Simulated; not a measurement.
The calculation used DFT PBE, scalar-relativistic, plane waves, PAW. Cutoff 420 eV, Γ-centred meshes of about 0.25 Å⁻¹ or finer for metals and 0.3 Å⁻¹ for insulators (2π included), Gaussian smearing. No spin polarisation.

All energies are static (0 K, no zero-point motion).

Two relaxed structures of W2O:

A.

```xyz
3
Lattice="-1.5907 1.5907 5.1651 1.5907 -1.5907 5.1651 1.5907 1.5907 -5.1651" Properties=species:S:1:pos:R:3 pbc="T T T"
W     0.0000    0.0000    3.2696
W     0.0000    0.0000    7.0607
O     0.0000    0.0000    5.1651
```

B.

```xyz
6
Lattice="2.9332 0.0000 0.0000 -1.4666 2.5403 0.0000 0.0000 0.0000 10.2167" Properties=species:S:1:pos:R:3 pbc="T T T"
W     0.0000    1.6935    6.1370
W     1.4666    0.8468    1.0287
W     0.0000    1.6935    9.1880
W     1.4666    0.8468    4.0797
O     0.0000    1.6935    2.5542
O     1.4666    0.8468    7.6625
```

Task: Which form is favoured at zero pressure, and by what margin per atom?

Result: B is lower, by 102 meV/atom. A has space group I4/mmm (No. 139), 17.4 Å³/atom and no gap on its mesh; B has the anti-2H molybdenite type, space group P6_3/mmc (No. 194), 12.7 Å³/atom and no gap. Counting O atoms around W (those within 1.25 times the shortest such distance or 1.15 times the sum of covalent radii), A has W 1 and B has W 3. The denser one is the lower, and pressure would at first widen the difference. Both come from trial cells of a structure search, whose lowest cell (P3m1, 15.1 Å³/atom) lies 242 meV/atom below the lower of the two.

Spin–orbit coupling, which can matter for W, is left out. A magnetic state wasn't ruled out in cells without spin, among them I4/mmm, P6_3/mmc. Cells relaxed within their symmetry can be saddle points. Some structure types and database cells were kept out of the candidates from the start, so a known form may be missing.

Timing: 3 of the runs behind this (PBE cell relaxation; inputs of 3 to 6 atoms) took 48 s to 5 min of wall time each, on one thread of Arm Neoverse V1. Launch command: `dft run input.yaml --threads 1 --pin off --max-ram 2560MiB --backend cpu --events-out ev --progress --plain --runs-dir out`. The hosts were shared, and the program was a development build.
